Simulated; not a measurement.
# The perfect (9,0) SiC nanotube

What gap, if any, does the (9,0) SiC nanotube have, and how does it change under strain?

Calculated with an electronic-structure code; DFT PBE, plane waves, PAW; relaxation of a wire's period, in the first sound run; inputs show where later runs differ.

## (1) Starting point

The cell holds 36 atoms: 18 Si and 18 C. Cell: a = 15.682 Å, b = 15.547 Å, c = 5.370 Å, α = 90.0°, β = 90.0°, γ = 90.0°. Vacuum lies along a and b. The structure's axis is c.

## (2) Relaxation of atoms and period

Band widths follow the bond lengths, so the wire is relaxed first. The atoms and the third cell vector are free; the box across stays fixed as vacuum. A Fermi-Dirac smearing is set since the result may be a metal. The pressure printed is a third of the stress's trace over the whole box, vacuum included; only the stress along the axis is relaxed.

input.yaml

```yaml
crystal:
  lattice:
    - [15.682, 0.0, 0.0]
    - [0.0, 15.547, 0.0]
    - [0.0, 0.0, 5.37]
  atoms:
    - { symbol: Si, position: [0.783185085, 0.499999111, 0.0] }
    - { symbol: C, position: [0.233887407, 0.597696146, 0.333333333] }
    - { symbol: C, position: [0.233887407, 0.402302076, 0.333333333] }
    - { symbol: C, position: [0.358403082, 0.747376689, 0.333333333] }
    - { symbol: C, position: [0.358403082, 0.252621533, 0.333333333] }
    - { symbol: C, position: [0.549172163, 0.781306513, 0.333333333] }
    - { symbol: C, position: [0.549172163, 0.218691709, 0.333333333] }
    - { symbol: C, position: [0.716931678, 0.683609478, 0.333333333] }
    - { symbol: C, position: [0.716931678, 0.316388744, 0.333333333] }
    - { symbol: C, position: [0.783185085, 0.499999111, 0.333333333] }
    - { symbol: Si, position: [0.21680908, 0.499999111, 0.5] }
    - { symbol: Si, position: [0.283062487, 0.683609478, 0.5] }
    - { symbol: Si, position: [0.283062487, 0.316388744, 0.5] }
    - { symbol: Si, position: [0.450822002, 0.781306513, 0.5] }
    - { symbol: Si, position: [0.450822002, 0.218691709, 0.5] }
    - { symbol: Si, position: [0.641591084, 0.747376689, 0.5] }
    - { symbol: Si, position: [0.641591084, 0.252621533, 0.5] }
    - { symbol: Si, position: [0.766106759, 0.597696146, 0.5] }
    - { symbol: Si, position: [0.766106759, 0.402302076, 0.5] }
    - { symbol: C, position: [0.21680908, 0.499999111, 0.833333333] }
    - { symbol: C, position: [0.283062487, 0.683609478, 0.833333333] }
    - { symbol: C, position: [0.283062487, 0.316388744, 0.833333333] }
    - { symbol: C, position: [0.450822002, 0.781306513, 0.833333333] }
    - { symbol: C, position: [0.450822002, 0.218691709, 0.833333333] }
    - { symbol: C, position: [0.641591084, 0.747376689, 0.833333333] }
    - { symbol: C, position: [0.641591084, 0.252621533, 0.833333333] }
    - { symbol: C, position: [0.766106759, 0.597696146, 0.833333333] }
    - { symbol: C, position: [0.766106759, 0.402302076, 0.833333333] }
    - { symbol: Si, position: [0.233887407, 0.597696146, 0.0] }
    - { symbol: Si, position: [0.233887407, 0.402302076, 0.0] }
    - { symbol: Si, position: [0.358403082, 0.747376689, 0.0] }
    - { symbol: Si, position: [0.358403082, 0.252621533, 0.0] }
    - { symbol: Si, position: [0.549172163, 0.781306513, 0.0] }
    - { symbol: Si, position: [0.549172163, 0.218691709, 0.0] }
    - { symbol: Si, position: [0.716931678, 0.683609478, 0.0] }
    - { symbol: Si, position: [0.716931678, 0.316388744, 0.0] }
kpoints:
  mp_grid: { grid: [1, 1, 15] }
scf:
  occupations: { method: fermi_dirac, width: 0.05 }
hamiltonian:
  xc: pbe
relax:
  cell: { fix: [a, b, alpha, beta, gamma] }
  max_steps: 45
  f_tol: 0.03
```

Launch:

```bash
$ dft run input.yaml --threads 4 --pin off --max-ram 16384MiB --backend cpu --events-out ev --progress --plain --runs-dir out
```

Numbers of over 12 decimals in the logs are rounded to 6 here.

Log:

```text
Engine: dft, aarch64-unknown-linux-gnu
Pseudopotentials: kind: paw
Pseudopotential: Si, paw, valence charge 4, recommended cutoff 420 eV (normal), Si.paw
Pseudopotential: C, paw, valence charge 4, recommended cutoff 420 eV (normal), C.paw
Functional definition: PBE
  parameter kappa = 0.804
  parameter beta = 0.066725
  exchange = pbe_x(kappa = kappa, mu = beta*pi^2/3)
  correlation = pbe_c(beta = beta)
Crystal: 36 atoms, lattice volume = 1309.249 Å³
Basis set: ecut = 420 eV, 25539 PW (Γ), exchange–correlation on 216×216×72 points (8 copies of the dense FFT grid, shifted against one another)
Bands: 108, of which v1, the nominal top of the filled ones, is band 72 counted from 1 (71 counted from 0)
Symmetry: 4 space group operations
Space group: Pmc21 (ITA 26), of the structure as read, at distance tolerance 1.1e-4 Å
k-points: 8 of 15 (time reversal used)
Non-local potential: Si, projectors of the file, l = 0: 2, l = 1: 2, l = 2: 2
Non-local potential: C, projectors of the file, l = 0: 2, l = 1: 2, l = 2: 1
PAW form: soft (Blöchl's): semilocal exchange-correlation on the pseudo side does not see the compensation charge
PAW one-centre angular grid: Si, 110 points (default); XC on 64 Gauss nodes
PAW one-centre angular grid: C, 110 points (default); XC on 64 Gauss nodes
Initial density: superposition of atomic densities (neutral atoms: chi_scale 0, normalization atom), corrected by the library's trained network
Initial wavefunctions: pseudopotential atomic-orbital guess
Functional: x = pbe(κ = 0.804, μ = 0.219515), c = pbe(β = 0.066725)
SCF iter   1: F=—  HF=-15947.507442 eV  |F-HF|=—  |Δ(HF+E_count)|=         —  Δρ=1.82e-3  dr2=3.42e-2  ethr=1.77e-3  ⟨swp⟩=12.0  Hψ=5812  notcnv=0  defer=70
preconditioner: auto → Resta (q_TF=auto, 1.888 Å⁻¹)  ε∞=2.6  [insulator: Δε(μ)=1.428 eV  Ē_g=9.888 eV  σ=0.050 eV  W_gap=1.00  n_scr=158 (ndim 8)  ℏωp=12.3 eV  f_vac=0.512  D(μ)=0.00/eV (n_scr^D=0)  ε∞_Penn≈2.6  vacuum switching on, ρ_ref=7.1e-3 e/Å³]
SCF iter   2: F=—  HF=-15947.533988 eV  |F-HF|=—  |Δ(HF+E_count)|=   2.65e-2  Δρ=9.65e-4  dr2=7.96e-3  ethr=2.37e-5  ⟨swp⟩=2.1  Hψ=1563  notcnv=0  defer=175
SCF iter   3: F=—  HF=-15947.547460 eV  |F-HF|=—  |Δ(HF+E_count)|=   1.35e-2  Δρ=2.47e-4  dr2=1.43e-3  ethr=5.53e-6  ⟨swp⟩=2.1  Hψ=1213  notcnv=0  defer=175
SCF iter   4: F=—  HF=-15947.547775 eV  |F-HF|=—  |Δ(HF+E_count)|=   3.15e-4  Δρ=5.79e-5  dr2=6.75e-5  ethr=9.95e-7  ⟨swp⟩=2.0  Hψ=1019  notcnv=0  defer=175
SCF iter   5: F=—  HF=-15947.548978 eV  |F-HF|=—  |Δ(HF+E_count)|=   1.20e-3  Δρ=3.51e-5  dr2=2.03e-5  ethr=4.69e-8  ⟨swp⟩=2.0  Hψ=1217  notcnv=0  defer=175
SCF iter   6: F=—  HF=-15947.548976 eV  |F-HF|=—  |Δ(HF+E_count)|=   1.70e-6  Δρ=6.54e-6  dr2=6.95e-7  ethr=1.41e-8  ⟨swp⟩=2.0  Hψ=1203  notcnv=0  defer=175
SCF iter   7: F=—  HF=-15947.548977 eV  |F-HF|=—  |Δ(HF+E_count)|=   5.62e-7  Δρ=4.43e-6  dr2=4.59e-7  ethr=6.94e-11  ⟨swp⟩=5.0  Hψ=3168  notcnv=0
SCF iter   8: F=-15947.548977 eV  HF=-15947.548977 eV  |F-HF|=3.09e-9  |Δ(HF+E_count)|=   7.77e-8  Δρ=9.64e-7  dr2=1.67e-8  ethr=6.94e-11  ⟨swp⟩=3.0  Hψ=3180  notcnv=0
SCF 1 converged in 8 iterations: F = -15947.548977 eV  dr2 = 1.67e-8
  greatest PAW one-centre occupation: 0.653 electrons in one spin orbital (limit 2), on the C atom at site 19 (counted from 0), in its partial waves of l = 0
relax step   1: F+E_penalty+E_count = -15947.54897671 eV  Δ(F+E_penalty+E_count) = +0.000e0 eV  max|allowed force component| = 5.755e-1 eV/Å  Δτ_max = 0.0000 Å  P = +0.441 GPa  Ω = 1309.249 Å³  fix = [a, b, alpha, beta, gamma]  reactions: a +0.746, b +0.746 GPa  (8 SCF iters, dr2 threshold 1.00e-7 eV, accepted)
Crystal: 36 atoms, lattice volume = 1306.142 Å³
Basis set: ecut = 420 eV, 25491 PW (Γ), exchange–correlation on 216×216×72 points (8 copies of the dense FFT grid, shifted against one another)
Initial density: handed on by an earlier stage of this run
Initial wavefunctions: those handed on with the density
iter 1 solved again at ethr=1.19e-3 eV; its pass at ethr=3.10e-3 eV (dr2=1.72e0 eV) is discarded
SCF iter   1: F=—  HF=-15948.436789 eV  |F-HF|=—  |Δ(HF+E_count)|=         —  Δρ=7.51e-3  dr2=1.70e0  ethr=1.19e-3  ⟨swp⟩=3.4  Hψ=4628  notcnv=0
preconditioner: auto → Resta (q_TF=auto, 1.889 Å⁻¹)  ε∞=2.6  [insulator: Δε(μ)=1.547 eV  Ē_g=9.901 eV  σ=0.050 eV  W_gap=1.00  n_scr=158 (ndim 8)  ℏωp=12.3 eV  f_vac=0.510  D(μ)=0.00/eV (n_scr^D=0)  ε∞_Penn≈2.6  vacuum switching on, ρ_ref=7.1e-3 e/Å³]
SCF iter   2: F=—  HF=-15948.006601 eV  |F-HF|=—  |Δ(HF+E_count)|=   4.30e-1  Δρ=2.47e-3  dr2=3.58e-2  ethr=1.18e-3  ⟨swp⟩=4.1  Hψ=1842  notcnv=0  defer=29
SCF iter   3: F=—  HF=-15947.998283 eV  |F-HF|=—  |Δ(HF+E_count)|=   8.32e-3  Δρ=9.88e-4  dr2=5.11e-3  ethr=2.49e-5  ⟨swp⟩=2.0  Hψ=1498  notcnv=0  defer=50
SCF iter   4: F=—  HF=-15947.998034 eV  |F-HF|=—  |Δ(HF+E_count)|=   2.48e-4  Δρ=2.34e-4  dr2=5.81e-4  ethr=3.55e-6  ⟨swp⟩=2.1  Hψ=1342  notcnv=0  defer=50
SCF iter   5: F=—  HF=-15947.999286 eV  |F-HF|=—  |Δ(HF+E_count)|=   1.25e-3  Δρ=6.40e-5  dr2=2.37e-5  ethr=4.04e-7  ⟨swp⟩=2.0  Hψ=1358  notcnv=0  defer=50
SCF iter   6: F=-15947.999294 eV  HF=-15947.999296 eV  |F-HF|=2.39e-6  |Δ(HF+E_count)|=   1.07e-5  Δρ=1.08e-5  dr2=3.11e-6  ethr=2.50e-9  ⟨swp⟩=5.0  Hψ=3046  notcnv=0
SCF 2 converged in 6 iterations: F = -15947.999294 eV  dr2 = 3.11e-6
  greatest PAW one-centre occupation: 0.652 electrons in one spin orbital (limit 2), on the C atom at site 23 (counted from 0), in its partial waves of l = 0
relax step   2: F+E_penalty+E_count = -15947.99929380 eV  Δ(F+E_penalty+E_count) = -4.503e-1 eV  max|allowed force component| = 8.773e-2 eV/Å  Δτ_max = 0.0773 Å  P = -0.053 GPa  Ω = 1306.142 Å³  energy of the carried Pulay correction = +1.491e-3 eV  fix = [a, b, alpha, beta, gamma]  reactions: a +0.098, b +0.099 GPa  (6 SCF iters, dr2 threshold 3.60e-6 eV, accepted)
Crystal: 36 atoms, lattice volume = 1304.143 Å³
Basis set: ecut = 420 eV, 25459 PW (Γ), exchange–correlation on 216×216×72 points (8 copies of the dense FFT grid, shifted against one another)
iter 1 solved again at ethr=4.64e-6 eV; its pass at ethr=3.10e-3 eV (dr2=6.68e-3 eV) is discarded
SCF iter   1: F=—  HF=-15948.013132 eV  |F-HF|=—  |Δ(HF+E_count)|=         —  Δρ=6.06e-4  dr2=5.58e-3  ethr=4.64e-6  ⟨swp⟩=4.0  Hψ=4267  notcnv=0
preconditioner: auto → Resta (q_TF=auto, 1.890 Å⁻¹)  ε∞=2.5  [insulator: Δε(μ)=1.533 eV  Ē_g=9.931 eV  σ=0.050 eV  W_gap=1.00  n_scr=158 (ndim 8)  ℏωp=12.3 eV  f_vac=0.509  D(μ)=0.00/eV (n_scr^D=0)  ε∞_Penn≈2.5  vacuum switching on, ρ_ref=7.2e-3 e/Å³]
[...]
preconditioner: auto → Resta (q_TF=auto, 1.890 Å⁻¹)  ε∞=2.5  [insulator: Δε(μ)=1.531 eV  Ē_g=9.925 eV  σ=0.050 eV  W_gap=1.00  n_scr=158 (ndim 8)  ℏωp=12.3 eV  f_vac=0.509  D(μ)=0.00/eV (n_scr^D=0)  ε∞_Penn≈2.5  vacuum switching on, ρ_ref=7.1e-3 e/Å³]
SCF iter   2: F=—  HF=-15948.011066 eV  |F-HF|=—  |Δ(HF+E_count)|=   1.29e-3  Δρ=5.98e-6  dr2=1.21e-7  ethr=3.75e-10  ⟨swp⟩=3.2  Hψ=2054  notcnv=0
SCF iter   3: F=—  HF=-15948.011066 eV  |F-HF|=—  |Δ(HF+E_count)|=   1.63e-7  Δρ=3.06e-6  dr2=2.83e-8  ethr=8.41e-11  ⟨swp⟩=2.6  Hψ=1260  notcnv=0
SCF iter   4: F=—  HF=-15948.011066 eV  |F-HF|=—  |Δ(HF+E_count)|=   6.55e-8  Δρ=4.20e-7  dr2=4.99e-9  ethr=1.96e-11  ⟨swp⟩=2.2  Hψ=1276  notcnv=0
SCF iter   5: F=—  HF=-15948.011066 eV  |F-HF|=—  |Δ(HF+E_count)|=  6.55e-10  Δρ=1.69e-7  dr2=3.73e-10  ethr=3.46e-12  ⟨swp⟩=2.1  Hψ=1081  notcnv=0
SCF iter   6: F=-15948.011066 eV  HF=-15948.011066 eV  |F-HF|=1.46e-11  |Δ(HF+E_count)|=  8.73e-11  Δρ=9.59e-8  dr2=9.81e-11  ethr=1.00e-12  ⟨swp⟩=4.0  Hψ=2610  notcnv=0
SCF 4 converged in 6 iterations: F = -15948.011066 eV  dr2 = 9.81e-11
relax step   4: F+E_penalty+E_count = -15948.01106623 eV  Δ(F+E_penalty+E_count) = +2.419e-3 eV  max|allowed force component| = 1.790e-2 eV/Å  Δτ_max = 0.0000 Å  P = -0.004 GPa  Ω = 1304.143 Å³  fix = [a, b, alpha, beta, gamma]  reactions: a +0.010, b +0.010 GPa  stress off target by 3.31e-2 GPa on what of the cell is left free  SCF on the basis re-selected at this cell (its energy is not comparable with the rows above)  (6 SCF iters)
basis re-selected at this cell: Δ(F+E_penalty+E_count) = +2.419e-3 eV, ΔP = -0.003 GPa vs the last step (what re-selecting the basis moved, of the pressure what is left beyond the Pulay correction that the steps carried, after the strain that the cell walked since its last selection, with what the two solves' SCF thresholds leave and, on support functions, any second-order correction that the steps lacked; it is no m [...]
SCF converged after 6 iterations
Free energy (F): -15948.011066 eV
Harris-Foulkes:  -15948.011066 eV  (|F-HF|=1.46e-11)
Internal energy: -15948.011066 eV  (E = F + TS)
E sigma→0 (E₀):  -15948.011066 eV
Entropy (-TS):   -0.000000 eV (-0.000 meV/atom)
Fermi energy:    -0.060901 eV
--- Per-component energies (eV) ---
  E_band       = -940.479750
  E_kinetic    = 2365.679911
  E_local      = -17263.624145  (includes V_loc(G=0)·N_el)
  E_nonlocal   = 947.119647
  E_hartree    = 7544.552138
  E_xc         = -1861.389158
  E_vxc        = -1915.277952  (∫ρ·V_xc dr)
  E_paw        = -11015.858481  (= ΣΔE_a)
  E_vpaw       = -163.481767  (= ΣTr[D̂ρ^β])
  E_aug_tail   = 0.000258  (compensation charges beyond the density's cutoff)
  E_ewald      = 3335.508766
  E_smearing   = -0.000000  (= −TS)
  E_closure    = -0.000000  (closes the sum)
  Σ components = -15948.011066   (vs F -15948.011066, Δ=0.00e0)
--- Forces (eV/Å), atoms counted from 1 ---
  atom   1  Si    -0.00015299     0.00000000     0.01736717
  atom   2  C     -0.00359227     0.00106843    -0.01762750
  atom   3  C     -0.00359227    -0.00106843    -0.01762750
  atom   4  C     -0.00224199     0.00314744    -0.01781350
  atom   5  C     -0.00224199    -0.00314744    -0.01781350
  atom   6  C      0.00073780     0.00339056    -0.01754963
  atom   7  C      0.00073780    -0.00339056    -0.01754963
  atom   8  C      0.00325769     0.00228512    -0.01787296
  atom   9  C      0.00325769    -0.00228512    -0.01787296
  atom  10  C      0.00368555    -0.00000000    -0.01765927
  atom  11  Si     0.00015299    -0.00000000     0.01736717
  atom  12  Si     0.00117326    -0.00094543     0.01788530
  atom  13  Si     0.00117326     0.00094543     0.01788530
  atom  14  Si     0.00003704    -0.00015269     0.01760402
  atom  15  Si     0.00003704     0.00015269     0.01760402
  atom  16  Si    -0.00064409    -0.00093548     0.01789906
  atom  17  Si    -0.00064409     0.00093548     0.01789906
  atom  18  Si    -0.00053435    -0.00011991     0.01763083
  atom  19  Si    -0.00053435     0.00011991     0.01763083
  atom  20  C     -0.00368555     0.00000000    -0.01765927
  atom  21  C     -0.00325769     0.00228512    -0.01787296
  atom  22  C     -0.00325769    -0.00228512    -0.01787296
  atom  23  C     -0.00073780     0.00339056    -0.01754963
  atom  24  C     -0.00073780    -0.00339056    -0.01754963
  atom  25  C      0.00224199     0.00314744    -0.01781350
  atom  26  C      0.00224199    -0.00314744    -0.01781350
  atom  27  C      0.00359227     0.00106843    -0.01762750
  atom  28  C      0.00359227    -0.00106843    -0.01762750
  atom  29  Si     0.00053435    -0.00011991     0.01763083
  atom  30  Si     0.00053435     0.00011991     0.01763083
  atom  31  Si     0.00064409    -0.00093548     0.01789906
  atom  32  Si     0.00064409     0.00093548     0.01789906
  atom  33  Si    -0.00003704    -0.00015269     0.01760402
  atom  34  Si    -0.00003704     0.00015269     0.01760402
  atom  35  Si    -0.00117326    -0.00094543     0.01788530
  atom  36  Si    -0.00117326     0.00094543     0.01788530
  max |Σ_I F_I| component: 3.83e-5 eV/Å
--- Stress (GPa, compression-positive) ---
        0.010335       0.000000       0.000000
        0.000000       0.010496      -0.000000
        0.000000      -0.000000      -0.033108
  P = ⅓ Tr σ = -0.0041 GPa (-0.041 kbar)
--- Relaxed structure (3 steps of the walk, 3 accepted, 1 SCFs on fresh bases) ---
  F+E_penalty+E_count = -15948.01106623 eV   max|allowed force component| = 1.790e-2 eV/Å   (the final SCF, on the basis selected at the relaxed cell)
  cell:  # Å, volume = 1304.1427 Å³
    - [15.682, 0, 0]
    - [0, 15.547, 0]
    - [0, 0, 5.349055]
  atoms:
    - { symbol: Si, position: [0.782181, 0.500000, -0.000247258] }
    - { symbol: C, position: [0.229306, 0.599370, 0.333582] }
    - { symbol: C, position: [0.229306, 0.400630, 0.333582] }
    - { symbol: C, position: [0.355985, 0.751587, 0.333580] }
    - { symbol: C, position: [0.355985, 0.248413, 0.333580] }
    - { symbol: C, position: [0.550016, 0.786094, 0.333577] }
    - { symbol: C, position: [0.550016, 0.213906, 0.333577] }
    - { symbol: C, position: [0.720649, 0.686736, 0.333580] }
    - { symbol: C, position: [0.720649, 0.313264, 0.333580] }
    - { symbol: C, position: [0.788077, 0.500000, 0.333582] }
    - { symbol: Si, position: [0.217819, 0.500000, 0.499753] }
    - { symbol: Si, position: [0.283857, 0.682919, 0.499751] }
    - { symbol: Si, position: [0.283857, 0.317081, 0.499751] }
    - { symbol: Si, position: [0.451008, 0.780238, 0.499755] }
    - { symbol: Si, position: [0.451008, 0.219762, 0.499755] }
    - { symbol: Si, position: [0.641071, 0.746442, 0.499752] }
    - { symbol: Si, position: [0.641071, 0.253558, 0.499752] }
    - { symbol: Si, position: [0.765153, 0.597333, 0.499756] }
    - { symbol: Si, position: [0.765153, 0.402667, 0.499756] }
    - { symbol: C, position: [0.211923, 0.500000, 0.833582] }
    - { symbol: C, position: [0.279351, 0.686736, 0.833580] }
    - { symbol: C, position: [0.279351, 0.313264, 0.833580] }
    - { symbol: C, position: [0.449984, 0.786094, 0.833577] }
    - { symbol: C, position: [0.449984, 0.213906, 0.833577] }
    - { symbol: C, position: [0.644015, 0.751587, 0.833580] }
    - { symbol: C, position: [0.644015, 0.248413, 0.833580] }
    - { symbol: C, position: [0.770694, 0.599370, 0.833582] }
    - { symbol: C, position: [0.770694, 0.400630, 0.833582] }
    - { symbol: Si, position: [0.234847, 0.597333, -0.000243831] }
    - { symbol: Si, position: [0.234847, 0.402667, -0.000243831] }
    - { symbol: Si, position: [0.358929, 0.746442, -0.000247945] }
    - { symbol: Si, position: [0.358929, 0.253558, -0.000247945] }
    - { symbol: Si, position: [0.548992, 0.780238, -0.0002454] }
    - { symbol: Si, position: [0.548992, 0.219762, -0.0002454] }
    - { symbol: Si, position: [0.716143, 0.682919, -0.000248941] }
    - { symbol: Si, position: [0.716143, 0.317081, -0.000248941] }
```

The job ended after 2.5 min (4 threads of Arm Neoverse V1, shared host; peak memory 3 GiB; 9.4 min of CPU time).

The steps of the relaxation:

```csv
step,energy less that of the first step (eV),largest force component (eV/Å),pressure (GPa),volume (Å³)
1,0.0000,0.5755,0.44,1309.25
2,-0.4503,0.0877,-0.05,1306.14
3,-0.4645,0.0179,0.00,1304.14
4*,-0.4621,0.0179,0.00,1304.14
```

Relaxation steps marked * repeat the geometry before them on a plane-wave basis chosen anew for their cell, so energy and pressure can jump there.

Forces are held to the 4 operations that the run works with; a distortion that breaks them can't arise in this run.

```csv
cell as run,before,after,change
c (Å),5.370,5.349,-0.4 %
```

The atoms that moved most (Å, along periodic axes as changes of fractional coordinates times the final cell, across vacuum about the mean position):

```csv
atom,dx,dy,dz,length
C10,0.077,0.000,0.001,0.077
C20,-0.077,0.000,0.001,0.077
C3,-0.072,-0.026,0.001,0.076
C2,-0.072,0.026,0.001,0.076
C28,0.072,-0.026,0.001,0.076
C27,0.072,0.026,0.001,0.076
C9,0.058,-0.049,0.001,0.076
C8,0.058,0.049,0.001,0.076
```

Final coordinates:

```cif
data_structure
_symmetry_space_group_name_H-M 'P 1'
_symmetry_Int_Tables_number 1
_cell_length_a 15.6820
_cell_length_b 15.5470
_cell_length_c 5.3491
_cell_angle_alpha 90.000
_cell_angle_beta 90.000
_cell_angle_gamma 90.000
_cell_volume 1304.14
loop_
_atom_site_label
_atom_site_type_symbol
_atom_site_fract_x
_atom_site_fract_y
_atom_site_fract_z
_atom_site_occupancy
Si1 Si 0.78218 0.50000 0.99975 1
C2 C 0.22931 0.59937 0.33358 1
C3 C 0.22931 0.40063 0.33358 1
C4 C 0.35598 0.75159 0.33358 1
C5 C 0.35598 0.24841 0.33358 1
C6 C 0.55002 0.78609 0.33358 1
C7 C 0.55002 0.21391 0.33358 1
C8 C 0.72065 0.68674 0.33358 1
C9 C 0.72065 0.31326 0.33358 1
C10 C 0.78808 0.50000 0.33358 1
Si11 Si 0.21782 0.50000 0.49975 1
Si12 Si 0.28386 0.68292 0.49975 1
Si13 Si 0.28386 0.31708 0.49975 1
Si14 Si 0.45101 0.78024 0.49975 1
Si15 Si 0.45101 0.21976 0.49975 1
Si16 Si 0.64107 0.74644 0.49975 1
Si17 Si 0.64107 0.25356 0.49975 1
Si18 Si 0.76515 0.59733 0.49976 1
Si19 Si 0.76515 0.40267 0.49976 1
C20 C 0.21192 0.50000 0.83358 1
C21 C 0.27935 0.68674 0.83358 1
C22 C 0.27935 0.31326 0.83358 1
C23 C 0.44998 0.78609 0.83358 1
C24 C 0.44998 0.21391 0.83358 1
C25 C 0.64402 0.75159 0.83358 1
C26 C 0.64402 0.24841 0.83358 1
C27 C 0.77069 0.59937 0.83358 1
C28 C 0.77069 0.40063 0.83358 1
Si29 Si 0.23485 0.59733 0.99976 1
Si30 Si 0.23485 0.40267 0.99976 1
Si31 Si 0.35893 0.74644 0.99975 1
Si32 Si 0.35893 0.25356 0.99975 1
Si33 Si 0.54899 0.78024 0.99975 1
Si34 Si 0.54899 0.21976 0.99975 1
Si35 Si 0.71614 0.68292 0.99975 1
Si36 Si 0.71614 0.31708 0.99975 1
```

This step gave:

* cell length along the wire: 5.349 Å

The cell's length comes to 5.349 Å with spin left out.

(Part 1 of 3 ends here.)

[Logs are printed without paths, hosts, clocks, repeated set-up lines and the standing remarks that a program may print on its own settings, such as how far it seeks lower states.]

[Hosts, paths, dates, database ids (printed as entryN), source tags and the programs' standing remarks are cut or masked in the printed files.]
